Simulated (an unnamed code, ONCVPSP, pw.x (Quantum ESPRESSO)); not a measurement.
**What a changed setting does to a pw.x run (bcc Ra)**

Potential: optimised norm-conserving Vanderbilt (ONCV), ONCVPSP 4.0.1.1 (patched build), PBE; core [Xe] 4f14 5d10, reference 6s2 6p6 7s2; waves: 6s+7s: rc 3.15 bohr, ncon 4, nbas 7, qcut 4.2 1/bohr, 2 projectors; 6p: rc 3.05 bohr, ncon 5, nbas 9, qcut 5.5 1/bohr, 2 projectors, debl 2.1 Ha; d scattering state at 0.29 Ha: rc 3.40 bohr, ncon 5, nbas 9, qcut 3.3 1/bohr, 3 projectors, debl 2.8 Ha; local part: polynomial inside 2.65 bohr (lpopt 3, dvloc0 4 Ha); core correction: Teter function fitted to the true core (icmod 2), fcfact 0.7. In the d channel the program set the typed energies aside and used 0.050, 2.850, 5.650 Ha.

The reference run (k-mesh 9³, cutoffs 50/200 Ry, Fermi–Dirac 0.01 Ry, mixing_beta 0.4, conv_thr 1e-9, no spin) gives 0.43 GPa at 68.232 Å³/atom, where all-electron LAPW gives 0.34 GPa. This run, with its own iteration cap, changes smearing to mv.

```
&control
  calculation='scf', prefix='x', pseudo_dir='./', outdir='./tmp', tstress=.true., disk_io='none'
/
&system
  ibrav=0, nat=1, ntyp=1, ecutwfc=50, ecutrho=200, nbnd=12,
  occupations='smearing', smearing='mv', degauss=0.01
/
&electrons
  conv_thr=1e-09, mixing_beta=0.4, electron_maxstep=50
/
ATOMIC_SPECIES
Ra 1.0 Ra.UPF
CELL_PARAMETERS angstrom
  -2.57420247 2.57420247 2.57420247
  2.57420247 -2.57420247 2.57420247
  2.57420247 2.57420247 -2.57420247
ATOMIC_POSITIONS crystal
Ra 0.0000 0.0000 0.0000
K_POINTS automatic
9 9 9 0 0 0
```

```bash
pw.x < Ra.scf.in > Ra.scf.out
```

How does the run end?

It converges in 7 iterations; the free energy moves by +34.5 meV/atom and the pressure by -0.02 GPa. This scheme is built to cancel the term in the square of the width that Fermi–Dirac smearing leaves in the F of a metal.

```
Message from routine setup:
     using ibrav=0 with symmetry is DISCOURAGED, use correct ibrav instead
     lattice parameter (alat)  =       8.4256  a.u.
     unit-cell volume          =     460.4524 (a.u.)^3
     number of electrons       =        10.00
     number of Kohn-Sham states=           12
     kinetic-energy cutoff     =      50.0000  Ry
     charge density cutoff     =     200.0000  Ry
     scf convergence threshold =      1.0E-09
     Exchange-correlation= PBE
     number of k points=    35  Marzari-Vanderbilt smearing, width (Ry)=  0.0100
     iteration #  1     ecut=    50.00 Ry     beta= 0.40
     total energy              =     -68.90310199 Ry
     estimated scf accuracy    <       0.00153260 Ry
     iteration #  2     ecut=    50.00 Ry     beta= 0.40
     total energy              =     -68.90319366 Ry
     estimated scf accuracy    <       0.00034887 Ry
     iteration #  3     ecut=    50.00 Ry     beta= 0.40
     total energy              =     -68.90326047 Ry
     estimated scf accuracy    <       0.00003182 Ry
     iteration #  4     ecut=    50.00 Ry     beta= 0.40
     total energy              =     -68.90326330 Ry
     estimated scf accuracy    <       0.00000054 Ry
     iteration #  5     ecut=    50.00 Ry     beta= 0.40
     total energy              =     -68.90326334 Ry
     estimated scf accuracy    <       0.00000005 Ry
     iteration #  6     ecut=    50.00 Ry     beta= 0.40
     total energy              =     -68.90326335 Ry
     estimated scf accuracy    <       0.00000001 Ry
     iteration #  7     ecut=    50.00 Ry     beta= 0.40
     the Fermi energy is     6.1122 ev
!    total energy              =     -68.90326335 Ry
     estimated scf accuracy    <          9.2E-10 Ry
     smearing contrib. (-TS)   =       0.00005057 Ry
     The total energy is F=E-TS. E is the sum of the following terms:
     one-electron contribution =     -10.23502410 Ry
     hartree contribution      =       7.55778449 Ry
     xc contribution           =     -28.82032571 Ry
     ewald contribution        =     -37.40574861 Ry
     convergence has been achieved in   7 iterations
          total   stress  (Ry/bohr**3)                   (kbar)     P=        4.08
     Message from routine punch:
     Nothing written, as per user request (disk_io='none')
```

The run took about 26 s on one core of a shared host (Neoverse-N1, 64 threads, 124 GiB, load 54).

Quantum ESPRESSO was version 7.5.
